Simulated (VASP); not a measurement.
A run of VASP 6.6.1 is set up as follows.

INCAR

```
SYSTEM = In2Se
PREC = Accurate
ENCUT = 520
EDIFF = 1E-6
ISMEAR = 0
SIGMA = 0.0242
LREAL = .False.
LASPH = .True.
NELM = 60
ALGO = Normal
ISIF = 2
LWAVE = .False.
LCHARG = .False.
GGA = PE
NBANDS = 23
```

Contents of KPOINTS:

```
regular mesh
0
Gamma
  5 5 5
  0 0 0
```

POSCAR

```
In2Se
1.0
    0.0000000000      3.6805379039      3.6805379039
    3.6805379039      0.0000000000      3.6805379039
    3.6805379039      3.6805379039      0.0000000000
Se In
1 2
Direct
    0.0000000000      0.0000000000      0.0000000000
    0.2500000000      0.2500000000      0.2500000000
    0.7500000000      0.7500000000      0.7500000000
```

Potentials or basis: VASP PAW PBE potentials, release 64 (Se, In_d).

Launch:

```bash
$ cat potpaw_PBE.64/Se/POTCAR potpaw_PBE.64/In_d/POTCAR > POTCAR
$ mpirun -np 1 vasp_std > vasp.out
```

(1) Estimate the pressure.

(2) Estimate the band gap on the k mesh.

Results:

(1) 0.0 GPa.

(2) 0.28 eV, indirect (least direct gap 0.40 eV).

Caveat: spin-orbit coupling is left out, which moves the levels of the heavy elements; an odd mesh through Γ misses points on the zone boundary, where band edges often lie.

The PBE single point behind this (3 atoms in its input) needed 30 s of wall time on one MPI rank of Intel Xeon Platinum 8259CL (Skylake/Cascade Lake). The host was shared with other jobs, which can slow a run.
